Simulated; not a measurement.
input.yaml

```yaml
crystal:
  lattice:
    - [3.7347368631, -2.0809642945, 0.0]
    - [3.7347368631, 2.0809642945, 0.0]
    - [0.0, 0.0, 8.9034039594]
  atoms:
    - { symbol: Br, position: [0.8475370174, 0.1524629826, 0.120046265] }
    - { symbol: Br, position: [0.6524629826, 0.3475370174, 0.620046265] }
    - { symbol: Br, position: [0.1524629826, 0.8475370174, 0.879953735] }
    - { symbol: Br, position: [0.3475370174, 0.6524629826, 0.379953735] }
hamiltonian:
  xc: pbesol
  pseudopotentials:
    kind: paw
    paw:
      Br: "pseudopotentials/Br.paw"
basis:
  ecutwfc: 420
  fft_grid_basis: typed
kpoints:
  mp_grid: { grid: [8, 8, 4], shift: [0, 0, 0] }
magnetization:
  spin_polarized: false
scf:
  occupations: { method: fermi_dirac, width: 0.05 }
output:
  stress: true
```

Terminal output

```
Warning: the record states the generating functional pbe (its physics header spells it `PBE`), which answers neither for hamiltonian.xc's functional nor for the pbesol family's — results may be inconsistent (PPs are generated against a specific XC)
Engine: dft, x86_64-unknown-linux-gnu
Pseudopotentials: kind: paw
Pseudopotential: Br, paw, valence charge 7, recommended cutoff 420 eV (normal) 
Functional definition: PBEsol
  exchange = pbesol_x
  correlation = pbesol_c
Crystal: 4 atoms, lattice volume = 138.392 Å³
Basis set: ecut = 420 eV, 2703 PW (Γ)
Bands: 18, of which v1, the nominal top of the filled ones, is band 14 counted from 1 (13 counted from 0)
Symmetry: 8 space group operations
Space group: Cmce (ITA 64), of the structure as read, at distance tolerance 5.2e-5 Å
k-points: 63 of 256
Non-local potential: Br, projectors of the file, l = 0: 2, l = 1: 2, l = 2: 2
PAW form: soft (Blöchl's): semilocal exchange-correlation on the pseudo side does not see the compensation charge
PAW frozen core: Br, regenerated for the run's functional, and the local potential with it (the file was generated under x = pbe(κ = 0.804, μ = 0.2195149727645171), c = pbe(β = 0.06672455060314922))
PAW one-centre angular grid: Br, 110 points (default); XC on 64 Gauss nodes
Initial density: superposition of atomic densities (neutral atoms: chi_scale 0, normalization atom), corrected by the library's trained network
Initial wavefunctions: pseudopotential atomic-orbital guess
Functional: x = pbesol(κ = 0.804, μ = 0.12345679012345678), c = pbesol(β = 0.046)
SCF iter   1: F=—  HF=-10945.734972 eV  |F-HF|=—  |Δ(HF+E_count)|=         —  Δρ=1.77e-3  dr2=3.93e-3  ethr=1.77e-3  ⟨swp⟩=6.2  Hψ=6527  notcnv=0
SCF iter   2: F=—  HF=-10945.736544 eV  |F-HF|=—  |Δ(HF+E_count)|=   1.57e-3  Δρ=1.04e-3  dr2=1.28e-3  ethr=1.40e-5  ⟨swp⟩=2.1  Hψ=2529  notcnv=0
SCF iter   3: F=—  HF=-10945.736788 eV  |F-HF|=—  |Δ(HF+E_count)|=   2.44e-4  Δρ=1.95e-4  dr2=4.74e-5  ethr=4.59e-6  ⟨swp⟩=3.0  Hψ=2169  notcnv=0
SCF iter   4: F=—  HF=-10945.736793 eV  |F-HF|=—  |Δ(HF+E_count)|=   5.09e-6  Δρ=7.40e-5  dr2=8.34e-6  ethr=1.69e-7  ⟨swp⟩=2.0  Hψ=2016  notcnv=0
SCF iter   5: F=—  HF=-10945.736800 eV  |F-HF|=—  |Δ(HF+E_count)|=   6.77e-6  Δρ=1.30e-5  dr2=2.88e-7  ethr=2.98e-8  ⟨swp⟩=2.6  Hψ=1943  notcnv=0
SCF iter   6: F=-10945.736800 eV  HF=-10945.736800 eV  |F-HF|=1.75e-10  |Δ(HF+E_count)|=   5.09e-7  Δρ=4.73e-6  dr2=2.65e-8  ethr=3.57e-10  ⟨swp⟩=5.0  Hψ=4743  notcnv=0
SCF 1 converged in 6 iterations: F = -10945.736800 eV  dr2 = 2.65e-8
SCF converged after 6 iterations
Free energy (F): -10945.736800 eV
Harris-Foulkes:  -10945.736800 eV  (|F-HF|=1.75e-10)
Internal energy: -10945.736792 eV  (E = F + TS)
E sigma→0 (E₀):  -10945.736796 eV
Entropy (-TS):   -0.000008 eV (-0.002 meV/atom)
Fermi energy:    1.775488 eV
--- Per-component energies (eV) ---
  E_band       = -116.967579
  E_kinetic    = 522.599881
  E_local      = -943.831510  (includes V_loc(G=0)·N_el)
  E_nonlocal   = 281.329459
  E_hartree    = 238.158548
  E_xc         = -1037.869877
  E_vxc        = -405.165932  (∫ρ·V_xc dr)
  E_paw        = -8812.863430  (= ΣΔE_a)
  E_vpaw       = -48.216419  (= ΣTr[D̂ρ^β])
  E_aug_tail   = 0.000000  (compensation charges beyond the density's cutoff)
  E_ewald      = -1193.628944
  E_core_change = 0.369081  (= ΣΔE_core)
  E_smearing   = -0.000008  (= −TS)
  E_closure    = -0.000000  (closes the sum)
  Σ components = -10945.736800   (vs F -10945.736800, Δ=0.00e0)
--- Stress (GPa, compression-positive) ---
       -0.176274       0.000000      -0.000000
        0.000000      -2.927410      -0.000000
       -0.000000      -0.000000      -5.739309
  P = ⅓ Tr σ = -2.9477 GPa (-29.477 kbar)
```

Run time: the PBEsol equation of state behind this (4 atoms in its input) needed 6.8 s (wall time) on 2 threads (processor not recorded). The program was a development build.
